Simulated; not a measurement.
# InGaAs2: the cell at several levels of theory

How does the equilibrium cell of InGaAs2, ordered on the zincblende lattice (Pmn2_1) with 8 atoms a cell depend on the functional? It is relaxed with PBE and r2SCAN. This is a trial cell built on a prototype, not taken from a measured structure, and it needn't be the compound's ground state.

The runs shown are made with an electronic-structure code. PAW datasets, plane waves, zero pressure. Spin-unpolarised throughout. Whether this structure exists isn't addressed.

**1. The structure to begin with**

This is the cell as the run starts from it, not yet at rest; its lengths are not the crystal's.

Space group Pmn2_1 (No. 31), orthorhombic; conventional cell a = 4.042 Å, b = 8.084 Å, c = 5.717 Å, 23.35 Å³ an atom. Around Ga lie 4 As at 2.48 Å; around As lie 1 In at 2.48 Å and 3 Ga at 2.48 Å; around In lie 4 As at 2.48 Å; around As lie 1 Ga at 2.48 Å and 3 In at 2.48 Å.

Structure file:

```cif
data_structure
_symmetry_space_group_name_H-M 'Pmn2_1'
_symmetry_Int_Tables_number 31
_cell_length_a 4.0422
_cell_length_b 8.0845
_cell_length_c 5.7166
_cell_angle_alpha 90.000
_cell_angle_beta 90.000
_cell_angle_gamma 90.000
_cell_volume 186.81
loop_
_atom_site_label
_atom_site_type_symbol
_atom_site_symmetry_multiplicity
_atom_site_Wyckoff_symbol
_atom_site_fract_x
_atom_site_fract_y
_atom_site_fract_z
_atom_site_occupancy
Ga1 Ga 2 a 0.00000 0.62500 0.00000 1
As1 As 2 a 0.50000 0.62500 0.75000 1
In1 In 2 a 0.00000 0.12500 0.00000 1
As2 As 2 a 0.50000 0.12500 0.75000 1
```

**2. Relaxing with PBE**

Contents of input.yaml:

```yaml
crystal:
  lattice:
    - [4.0422296232, 0.0, 0.0]
    - [0.0, 8.0844592464, 0.0]
    - [0.0, 0.0, 5.7165759554]
  atoms:
    - { symbol: Ga, position: [0.0, 0.625, 0.0] }
    - { symbol: As, position: [0.5, 0.625, 0.75] }
    - { symbol: Ga, position: [0.5, 0.375, 0.5] }
    - { symbol: As, position: [0.0, 0.375, 0.25] }
    - { symbol: In, position: [0.0, 0.125, 0.0] }
    - { symbol: As, position: [0.5, 0.125, 0.75] }
    - { symbol: In, position: [0.5, 0.875, 0.5] }
    - { symbol: As, position: [0.0, 0.875, 0.25] }
kpoints:
  mp_grid: { grid: [6, 4, 4] }
hamiltonian:
  xc: pbe
scf:
  occupations: { method: fermi_dirac, width: 0.02 }
relax:
  f_tol: 0.005
  cell: {}
```

Started as:

```
$ dft run input.yaml --threads 2 --pin off --max-ram 29491MiB --backend cpu --events-out ev --progress --plain --runs-dir out
```

After this run come: Relaxation with r2SCAN.

Before running it: what results should come out? Wanted: for each run, a; b; c; volume; space group; SCF geometries.

**Answer**, as computed:

```
 level  a (Å)  b (Å)  c (Å)  volume (Å³/atom)  space group  SCF geometries
   PBE  4.212  8.456  5.961            26.541       Pmn2_1               6
r2SCAN  4.156  8.343  5.880            25.488       Pmn2_1               5
```

In words: From the start to the first minimum the volume moved by +13.7 %. r2SCAN gives the smallest cell and PBE the largest; they differ by 4.1 % in volume, a mean of 1.4 % in length.

Wall times with 8 atoms in the input: PBE relaxation, 90 s; r2SCAN relaxation, 2.1 min. They ran on 2 threads of AMD EPYC 7R13 (Zen 3). This isn't a like-for-like benchmark. The hosts were shared, so the times are rough. The program was a development build.
